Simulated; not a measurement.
## MnBr₄: from a guess to a relaxed structure

The calculation used an electronic-structure code, DFT PBE, scalar-relativistic, plane waves, PAW. Cutoff 420 eV, Gaussian smearing, Γ-centred meshes. Cell and atoms relax first on a coarse mesh, the cell is then made exact in the group found at 0.06 to 0.08 Å, and last on a converged mesh; the steps can't lower the symmetry of their start. Collinear spin, starting moments Mn 4.0 μB.

The cell of MnBr₄ is invented: species swapped into a database cell of FeCl4 (Cmmm, No. 65), with Mn on the Fe sites and Br on the Cl sites. Its size is a rough estimate.

```yaml
crystal:
  lattice:
    - [4.06516, -4.87511, 0.00000]
    - [4.06516, 4.87511, 0.00000]
    - [0.00000, 0.00000, 3.70430]
  atoms:
    - { symbol: Mn, position: [0.50000, 0.50000, 0.50000] }
    - { symbol: Br, position: [0.73274, 0.26726, 0.50000] }
    - { symbol: Br, position: [0.28356, 0.28356, 0.00000] }
    - { symbol: Br, position: [0.71644, 0.71644, 0.00000] }
    - { symbol: Br, position: [0.26726, 0.73274, 0.50000] }
```

Formation energies are uncorrected and refer to the elements' standard structures at the same level. The references include crystalline Br.

**Question.** What does it relax into?

**Answer.** The symmetry stays Cmmm (No. 65). The volume per atom grows by 12.1 %, from 29.4 to 32.9 Å³. The shortest distance goes from 2.27 Å (Mn–Br) to 2.39 Å (Mn–Br). The end is written in a standard setting, so origin, axes and order of atoms can differ from the start's. Conventional cell: a = 8.661 Å, b = 10.579 Å, c = 3.593 Å. Mn has 6 Br at 2.39–2.51 Å; around Br on a site of symmetry 2mm lies 1 Mn at 2.39 Å; Br on a site of symmetry m2m is surrounded by 2 Mn at 2.51 Å.

Space group Cmmm (No. 65). a = 8.661 Å, b = 10.579 Å, c = 3.593 Å, α = 90.00°, β = 90.00°, γ = 90.00°
| atom | site | symmetry | x | y | z |
| --- | --- | --- | --- | --- | --- |
| Mn | 2c | mmm | 0.5000 | 0.0000 | 0.5000 |
| Br | 4h | 2mm | 0.7759 | 0.0000 | 0.5000 |
| Br | 4i | m2m | 0.5000 | 0.8343 | 0.0000 |

**Question.** Give its energy and gap.

**Answer.**

| Quantity | Value |
| --- | --- |
| Energy over the elements | −0.48 eV/atom |
| Gap on the 6×6×8 mesh of the 5-atom cell | 0 eV (a metal) |
| Net moment per atom | 0.63 μB |
| Moment by site | Mn 3.0 μB |

A negative formation energy is needed for stability but isn't enough: competing phases decide.

The last run used collinear spin and Gaussian smearing of 0.10 eV. Weakly bound directions are ill-defined at this level, which has no dispersion term. In such compounds of Mn a zero gap at this level may well be an artefact, since no Hubbard U is applied. The reference form of Br is held partly by dispersion forces, which this level lacks. The magnetic state reached may not be the lowest. A structure relaxed within its symmetry needn't be a true minimum. Site moments count only spheres around the atoms; the net moment includes the space between them.

Run times: of two of the runs behind this (PBE cell relaxation; inputs of 5 atoms), the shorter took 56 s of wall time and the longer 2.8 min, on 1 to 4 threads of Arm Neoverse N1. Launch command of the longer: `dft run input.yaml --threads 4 --pin off --max-ram 10240MiB --backend cpu --events-out ev --progress --plain --runs-dir out`. The hosts were shared, so the times are rough. The program was a development build.
